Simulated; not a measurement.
# CoO (element-swapped structure): how the settings move a single-point run

How sensitive is a single-point run of CoO (element-swapped structure) to its settings? A reference run comes first, then three runs with altered input.

Computed with an electronic-structure code (reference: DFT PBE, plane waves, PAW, scalar-relativistic, collinear spin, unless a step's input says otherwise).

1 further run of the same task is left out (set aside as unsound or not needed).

## 1. The starting structure

Symmetry: Fm-3m, No. 225, cubic system. Conventional cell: a = 4.293 Å, b = 4.293 Å, c = 4.293 Å, α = 90.00°, β = 90.00°, γ = 90.00°. Co (site symmetry m-3m) has 6 O at 2.15 Å as nearest neighbours. Around O (site symmetry m-3m) lie 6 Co at 2.15 Å.

As a file:

```
Co O
1.0
     0.00000    2.14671    2.14671
     2.14671    0.00000    2.14671
     2.14671    2.14671    0.00000
Co O
1 1
Direct
  0.00000 0.00000 0.00000
  0.50000 0.50000 0.50000
```

## 2. The reference run

The input, input.yaml:

```yaml
crystal:
  lattice:
    - [0.0, 2.14670902, 2.14670902]
    - [2.14670902, 0.0, 2.14670902]
    - [2.14670902, 2.14670902, 0.0]
  atoms:
    - { symbol: Co, position: [0.0, 0.0, 0.0], spin: 2.5 }
    - { symbol: O, position: [0.5, 0.5, 0.5], spin: 0.3 }
kpoints:
  mp_grid: { grid: [7, 7, 7], shift: [0, 0, 0] }
magnetization:
  spin_polarized: true
scf:
  occupations: { method: fermi_dirac, width: 0.0176 }
hamiltonian:
  pseudopotentials: { kind: paw }
  xc: pbe
basis:
  ecutwfc: 420
output:
  forces: true
  stress: true
  eigenvalues: true
```

Command:

```console
dft run input.yaml --threads 1 --pin off --max-ram 2560MiB --backend cpu --events-out ev --progress --plain --runs-dir out
```

Log, cut to the lines that bear on the results:

```text
Warning: RAYON_NUM_THREADS=1 ignored (pool sized by the plan → 1); use --threads N
[...]
Pseudopotentials: kind: paw
Pseudopotential: Co, paw, valence charge 17, recommended cutoff 420 eV (normal), Co.paw
Pseudopotential: O, paw, valence charge 6, recommended cutoff 420 eV (normal), O.paw
Functional definition: PBE
[...]
Crystal: 2 atoms, lattice volume = 19.786 Å³
Basis set: ecut = 420 eV, 387 PW (Γ), exchange–correlation on 48×48×48 points (8 copies of the dense FFT grid, shifted against one another)
Bands: 17, of which v1, the nominal top of the filled ones, is band 12 counted from 1 (11 counted from 0)
Symmetry: 48 space group operations
Space group: Fm-3m (ITA 225), of the structure as read, at distance tolerance 2.7e-5 Å
Magnetic group: BNS 225.116 (UNI 1618), of the structure as read, at distance tolerance 2.7e-5 Å
k-points: 20 of 343
[...]
Starting moments: Σ|m| = 2.8 μB on 2 of 2 sites
[...]
SCF iter   1: F=—  HF=-5691.105145 eV  |F-HF|=—  |Δ(HF+E_count)|=         —  Δρ=1.44e-1 (↑9.34e-2 ↓1.44e-1)  dr2=8.37e0  dr2_m=2.03e-1  M=2.218 μB ∫|m|=2.218 μB  β_m=0.30  ethr=3.10e-3  ⟨swp⟩=5.0  Hψ=3010  notcnv=0
[...]
SCF iter  12: F=-5692.092535 eV  HF=-5692.092535 eV  |F-HF|=1.51e-8  |Δ(HF+E_count)|=   1.45e-8  Δρ=7.54e-6 (↑2.76e-6 ↓7.54e-6)  dr2=1.72e-8  dr2_m=1.74e-9  M=3.000 μB ∫|m|=3.017 μB  ethr=1.84e-10  ⟨swp⟩=4.2  Hψ=2361  notcnv=0
[...]
SCF converged after 12 iterations
Magnetization: 2.9998 μB (12.9999 up, 10.0001 down)
Absolute magnetization: 3.0171 μB (∫|ρ↑−ρ↓|, with the PAW one-centre terms)
Spin contamination: 0.0062 ħ² per cell (⟨S²⟩ above its minimum at these occupations)
Per-site moments (μB) at R_I (Å): [(2.5435446951047798, 0.8855174707500001), (0.3435547878768651, 0.8855174707500001)]
Free energy (F): -5692.092535 eV
[...]
E sigma→0 (E₀):  -5692.090790 eV
Entropy (-TS):   -0.003491 eV (-1.745 meV/atom)
Fermi energy:    13.450309 eV
[...]
--- Forces (eV/Å), atoms counted from 1 ---
  atom   1  Co    -0.00000000     0.00000000     0.00000000
  atom   2  O      0.00000000    -0.00000000    -0.00000000
[...]
--- Stress (GPa, compression-positive) ---
       -5.139659       0.000000       0.000000
       -0.000000      -5.139659      -0.000000
        0.000000      -0.000000      -5.139659
  P = ⅓ Tr σ = -5.1397 GPa (-51.397 kbar)
--- Band table (eV; the first three rows and the last of 40) ---
  k-point 0 ↑: bands = ["-83.4929", "-46.7554", "-46.7554", "-46.7554", "-6.6192", "10.1272", "10.1272", "10.3377", "10.3377", "10.3377", "10.3484", "10.3484", "10.3484", "14.2093", "30.0810", "31.2472", "31.2472"]
[...]
```

Run time: 1.3 s. Hardware: 1 thread of Intel Xeon 6975P-C (Granite Rapids), shared host; peak memory 0.32 GiB.

## 3. Changing settings: xc_grid 1

input.yaml: that of step 2 with these lines changed.

```diff
@@ -19,2 +19,3 @@
   ecutwfc: 420
+  xc_grid: 1
 output:
```

Command:

```console
dft run input.yaml --threads 1 --pin off --max-ram 2560MiB --backend cpu --events-out ev --progress --plain --runs-dir out
```

Log, cut to the lines that bear on the results:

```text
Warning: RAYON_NUM_THREADS=1 ignored (pool sized by the plan → 1); use --threads N
[...]
Pseudopotentials: kind: paw
Pseudopotential: Co, paw, valence charge 17, recommended cutoff 420 eV (normal), Co.paw
Pseudopotential: O, paw, valence charge 6, recommended cutoff 420 eV (normal), O.paw
Functional definition: PBE
[...]
Crystal: 2 atoms, lattice volume = 19.786 Å³
Basis set: ecut = 420 eV, 387 PW (Γ)
Bands: 17, of which v1, the nominal top of the filled ones, is band 12 counted from 1 (11 counted from 0)
Symmetry: 48 space group operations
Space group: Fm-3m (ITA 225), of the structure as read, at distance tolerance 2.7e-5 Å
Magnetic group: BNS 225.116 (UNI 1618), of the structure as read, at distance tolerance 2.7e-5 Å
k-points: 20 of 343
[...]
Starting moments: Σ|m| = 2.8 μB on 2 of 2 sites
[...]
Absolute magnetization: 3.0171 μB (∫|ρ↑−ρ↓|, with the PAW one-centre terms)
Spin contamination: 0.0062 ħ² per cell (⟨S²⟩ above its minimum at these occupations)
Per-site moments (μB) at R_I (Å): [(2.543544064773407, 0.8855174707500001), (0.34355494353441657, 0.8855174707500001)]
Free energy (F): -5692.092535 eV
[...]
E sigma→0 (E₀):  -5692.090790 eV
Entropy (-TS):   -0.003491 eV (-1.745 meV/atom)
Fermi energy:    13.450306 eV
[...]
--- Forces (eV/Å), atoms counted from 1 ---
  atom   1  Co    -0.00000000    -0.00000000     0.00000000
  atom   2  O      0.00000000    -0.00000000     0.00000000
[...]
--- Stress (GPa, compression-positive) ---
       -5.139734      -0.000000       0.000000
       -0.000000      -5.139734       0.000000
        0.000000      -0.000000      -5.139734
  P = ⅓ Tr σ = -5.1397 GPa (-51.397 kbar)
--- Band table (eV; the first three rows and the last of 40) ---
  k-point 0 ↑: bands = ["-83.4929", "-46.7554", "-46.7554", "-46.7554", "-6.6192", "10.1272", "10.1272", "10.3376", "10.3376", "10.3376", "10.3484", "10.3484", "10.3484", "14.2093", "30.0810", "31.2472", "31.2472"]
[...]
```

Run time: 1.4 s. Hardware: 1 thread of Intel Xeon 6975P-C (Granite Rapids), shared host; peak memory 0.31 GiB.

Changing the numerical grids hardly moves the energy: 0.0 meV/atom.

## 4. Changed: mp_grid.shift [0.5, 0.5, 0.5], mixing.algorithm msr1, mixing.beta 0.1, mixing.ndim 4

input.yaml: that of step 2 with these lines changed.

```diff
@@ -9,3 +9,3 @@
 kpoints:
-  mp_grid: { grid: [7, 7, 7], shift: [0, 0, 0] }
+  mp_grid: { grid: [7, 7, 7], shift: [0.5, 0.5, 0.5] }
 magnetization:
@@ -14,2 +14,3 @@
   occupations: { method: fermi_dirac, width: 0.0176 }
+  mixing: { algorithm: msr1, beta: 0.1, ndim: 4 }
 hamiltonian:
```

Command:

```console
dft run input.yaml --threads 1 --pin off --max-ram 2560MiB --backend cpu --events-out ev --progress --plain --runs-dir out
```

Log, cut to the lines that bear on the results:

```text
Warning: crystal.symmetry: narrowed to the stabiliser of the k-point mesh — unitary ops 48 → 12; excluded 36 operations that carry a point of the 7×7×7 mesh (shift [0.5, 0.5, 0.5]) off the mesh (the run samples exactly the mesh kpoints.mp_grid names, as under crystal.symmetry.detect: [...]
Warning: RAYON_NUM_THREADS=1 ignored (pool sized by the plan → 1); use --threads N
[...]
Pseudopotentials: kind: paw
Pseudopotential: Co, paw, valence charge 17, recommended cutoff 420 eV (normal), Co.paw
Pseudopotential: O, paw, valence charge 6, recommended cutoff 420 eV (normal), O.paw
Functional definition: PBE
[...]
Crystal: 2 atoms, lattice volume = 19.786 Å³
Basis set: ecut = 420 eV, 387 PW (Γ), exchange–correlation on 48×48×48 points (8 copies of the dense FFT grid, shifted against one another)
Bands: 17, of which v1, the nominal top of the filled ones, is band 12 counted from 1 (11 counted from 0)
Symmetry: 12 space group operations
k-points: 44 of 343
[...]
Starting moments: Σ|m| = 2.8 μB on 2 of 2 sites
[...]
SCF converged after 15 iterations
Magnetization: 2.9820 μB (12.9910 up, 10.0090 down)
Absolute magnetization: 2.9989 μB (∫|ρ↑−ρ↓|, with the PAW one-centre terms)
Spin contamination: 0.0067 ħ² per cell (⟨S²⟩ above its minimum at these occupations)
Per-site moments (μB) at R_I (Å): [(2.5340383745654043, 0.8855174707500001), (0.3351941816728649, 0.8855174707500001)]
Free energy (F): -5692.091829 eV
[...]
E sigma→0 (E₀):  -5692.089961 eV
Entropy (-TS):   -0.003738 eV (-1.869 meV/atom)
Fermi energy:    13.429524 eV
[...]
--- Forces (eV/Å), atoms counted from 1 ---
  atom   1  Co    -0.00000000    -0.00000000    -0.00000000
  atom   2  O      0.00000000    -0.00000000     0.00000000
[...]
--- Stress (GPa, compression-positive) ---
       -5.313073      -0.079857      -0.079857
       -0.079857      -5.313073      -0.079857
       -0.079857      -0.079857      -5.313073
  P = ⅓ Tr σ = -5.3131 GPa (-53.131 kbar)
--- Band table (eV; the first three rows and the last of 88) ---
  k-point 0 ↑: bands = ["-83.4886", "-46.7591", "-46.7591", "-46.7374", "-6.5647", "9.6070", "9.6070", "9.7187", "10.3335", "10.3335", "10.6580", "10.9207", "10.9207", "14.5917", "28.8768", "31.0501", "31.0501"]
[...]
```

Wall time 3.9 s (1 thread of Intel Xeon 6975P-C (Granite Rapids), shared host); peak memory 0.38 GiB.

Changing the k-point mesh and mixing hardly moves the energy: +0.4 meV/atom. Cost: 15 SCF cycles against 12, 3.9 s against 1.3 s.

## 5. A run with other settings

input.yaml: that of step 2 with these lines changed.

```diff
@@ -13,3 +13,3 @@
 scf:
-  occupations: { method: fermi_dirac, width: 0.0176 }
+  max_iter: 100
 hamiltonian:
```

Command:

```console
dft run input.yaml --threads 1 --pin off --max-ram 2560MiB --backend cpu --events-out ev --progress --plain --runs-dir out
```

Log:

```text
Error: YAML parse error: `scf.occupations.method` is required: fixed only where the cell keeps a band gap throughout the run, explicit beside scf.occupations.values (under evaluate: without them), else a smearing such as fermi_dirac (scf.occupations.width is optional; its entry in the input reference gives the default)
```

It took 0.01 s on 1 thread of Intel Xeon 6975P-C (Granite Rapids), shared host; peak memory 0.07 GiB.

## 6. Diagnosis

The program refused the input before any cycle. It says: «`scf.occupations.method` is required: fixed only where the cell keeps a band gap throughout the run, explicit beside scf.occupations.values (under evaluate: without them) ...»

Look at the input: scf.occupations.method is missing; scf.occupations.width is missing. A required setting is missing, and the program won't guess it.

Remedy: set scf.occupations.method to fermi_dirac and scf.occupations.width to 0.0176.

## 7. Side by side

| run | ending | energy change | pressure (GPa) | abs. moment (μB) | force (eV/Å) | cycles | time |
| --- | --- | --- | --- | --- | --- | --- | --- |
| reference | converged | 0 | -5.1 | 3.02 | 0.00 | 12 | 1.3 s |
| 1: xc_grid 1 | converged | 0.0 meV/atom | -5.1 | 3.02 | 0.00 | 12 | 1.4 s |
| 2: mp_grid.shift [0.5, 0.5, 0.5], mixing.algorithm msr1, mixing.beta 0.1, mixing.ndim 4 | converged | +0.4 meV/atom | -5.3 | 3.00 | 0.00 | 15 | 3.9 s |
| 3: method left out, width left out | refused | - | - | - | - | - | 0.01 s |

Residual by cycle in the longest SCF loop of each run; runs are numbered as in the table. The quantity is the density residual dr2, in eV.

| cycle | reference | run 1 | run 2 |
| --- | --- | --- | --- |
| 1 | 8.37 | 8.37 | 8.63 |
| 2 | 1.44 | 1.44 | 5.62 |
| 4 | 0.126 | 0.126 | 0.142 |
| 5 | 0.115 | 0.115 | 0.251 |
| 6 | 0.00939 | 0.00939 | 0.00608 |
| 7 | 9.8e-4 | 9.8e-4 | 7.8e-4 |
| 9 | 2.3e-5 | 2.3e-5 | 6.4e-6 |
| 10 | 1.2e-7 | 1.2e-7 | 1.1e-6 |
| 11 | 4.2e-8 | 4.1e-8 | 1.5e-6 |
| 12 | 1.7e-8 | 1.3e-8 | 2.0e-6 |
| 14 | - | - | 3.2e-8 |
| 15 | - | - | 5.5e-8 |

**Reading.** Of the converged runs whose energies compare with the reference's, «mp_grid.shift [0.5, 0.5, 0.5], mixing.algorithm msr1, mixing.beta 0.1, mixing.ndim 4» moves the energy most (+0.4 meV/atom) and «xc_grid 1» least (0.0 meV/atom). The pressure spans -5.3 to -5.1 GPa over the reference and the converged variants. Of the variants the dearest is «mp_grid.shift [0.5, 0.5, 0.5], mixing.algorithm msr1, mixing.beta 0.1, mixing.ndim 4» (3.9 s), the cheapest «xc_grid 1» (1.4 s), on a shared host. 1 of the 3 altered inputs did not end normally.

Caveats on the reference run: its magnetic state comes from one start and may not be the lowest; the structure is made up and not relaxed.
